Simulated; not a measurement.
# From formation energies to a reaction energy: InGa3P4

Level of theory: DFT PBE, scalar-relativistic, plane waves, PAW. All cells share a 420 eV cutoff and Γ-centred k meshes spaced at most about 0.3 Å⁻¹ (2π included). No spin polarisation.

Formation energies are uncorrected and refer to the elements' standard structures at the same level. The references include black phosphorus.

All energies are static (0 K, no zero-point motion). The reference form of P is held partly by dispersion forces, which this level lacks.

A trial structure of InGa3P4 (reached from: In and Ga ordered on zinc blende sites; relaxed: space group P-43m (No. 215), a = 5.621 Å) has a formation energy of -0.364 eV/atom. At its composition the lowest mixture among the elements and 6 reference phases computed alike (others may be missing) consists of these:

```json
{"phase": "GaP (F-43m)", "source": "Materials Project", "ΔE_f (eV/atom)": "-0.432"}
{"phase": "InP (F-43m)", "source": "Materials Project", "ΔE_f (eV/atom)": "-0.245"}
```

Task: Write the balanced decomposition and find its energy per atom, per formula unit and per mole of formula units.

Result: Balancing In, Ga and P gives InGa3P4 → 3 GaP + InP. The left side holds 8 atoms, and the products take 6/8 (GaP) and 2/8 (InP) of them. The mixture therefore lies at 6/8 × (-0.432) + 2/8 × (-0.245) = -0.385 eV/atom. The reaction energy is -0.385 − (-0.364) = -0.021 eV/atom. Times 8 atoms that is -0.168 eV per InGa3P4, and times 96.485 it is -16 kJ per mole of InGa3P4. Decomposition is downhill, so the trial structure is unstable against this mixture. A margin this small is within the errors of the functional.
